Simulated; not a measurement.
The calculation used DFT PBE, scalar-relativistic, plane waves, PAW. All cells share a 420 eV cutoff and Γ-centred k meshes spaced about 0.3 Å⁻¹ or finer (0.25 for metals, 2π included). Collinear spin where magnetic atoms keep a moment.

Temperature and zero-point effects are left out.

Two relaxed structures of NiO5:

A. (ferromagnetic moments up to 0.8 μB)

```
CELL_PARAMETERS angstrom
-1.32196 1.32196 12.85046
1.32196 -1.32196 12.85046
1.32196 1.32196 -12.85046
ATOMIC_POSITIONS crystal
Ni 0.00000 0.00000 0.00000
O 0.13937 0.13937 0.00000
O 0.18677 0.18677 0.00000
O 0.86063 0.86063 0.00000
O 0.81323 0.81323 0.00000
O 0.50000 0.50000 0.00000
```

B. (opposed moments up to 0.6 μB)

```
CELL_PARAMETERS angstrom
-1.80112 3.53899 4.22522
1.80112 -3.53899 4.22522
1.80112 3.53899 -4.22522
ATOMIC_POSITIONS crystal
Ni 0.00000 0.00000 0.00000
O 0.33880 0.07613 0.26267
O 0.18654 0.92387 0.26267
O 0.66120 0.92387 0.73733
O 0.81346 0.07613 0.73733
O 0.00000 0.50000 0.50000
```

Task: Which form is favoured at zero pressure, and by what margin per atom?

Result: A is lower, by 132 meV/atom. A has space group I4/mmm (No. 139), 15.0 Å³/atom and no gap on its mesh; B has space group Immm (No. 71), 18.0 Å³/atom and no gap. Counting O atoms around Ni (those within 1.25 times the shortest such distance or 1.15 times the sum of covalent radii, 1.27 where that leaves under three; a plus sign parts nearer from farther groups), A has Ni 4 and B has Ni 2+4. A and B both hold O–O pairs. Their magnetic states differ too, which can make part of the margin. In A, Ni has 4 O at 1.87 Å; O on a site of symmetry 4mm is surrounded by 1 O at 1.22 Å; around O on a second site of symmetry 4mm lies 1 O at 1.22 Å; 1 more site not described. In B, around Ni lie 2 O at 1.80 Å and 4 O at 1.97 Å; O on a site of symmetry m is surrounded by 1 O at 1.29 Å and 1 Ni at 1.97 Å; O on a site of symmetry mmm has 2 Ni at 1.80 Å. Both come from trial cells of a structure search.

No dispersion correction is applied, so the spacing and binding between layers, chains or molecules are poorly described (I4/mmm, Immm), and this can change margins and order among such cells. No Hubbard U is applied to the open shell of Ni. The magnetic state reached may not be the lowest. In such compounds a missing gap is often an artefact of a semilocal functional without U, since the open shell pins the Fermi level. Cells relaxed within their symmetry can be saddle points. Some structure types and database cells were kept out of the candidates from the start, so a known form may be missing.

Time and hardware: of two of the runs behind this (PBE cell relaxation; inputs of 6 atoms), the shorter took 10 min of wall time and the longer 18 min, on one thread of Intel Xeon 6975P-C (Granite Rapids). Launch command: `dft run input.yaml --threads 1 --pin off --max-ram 2560MiB --backend cpu --events-out ev --progress --plain --runs-dir out`. The hosts were shared, and the program was a development build.
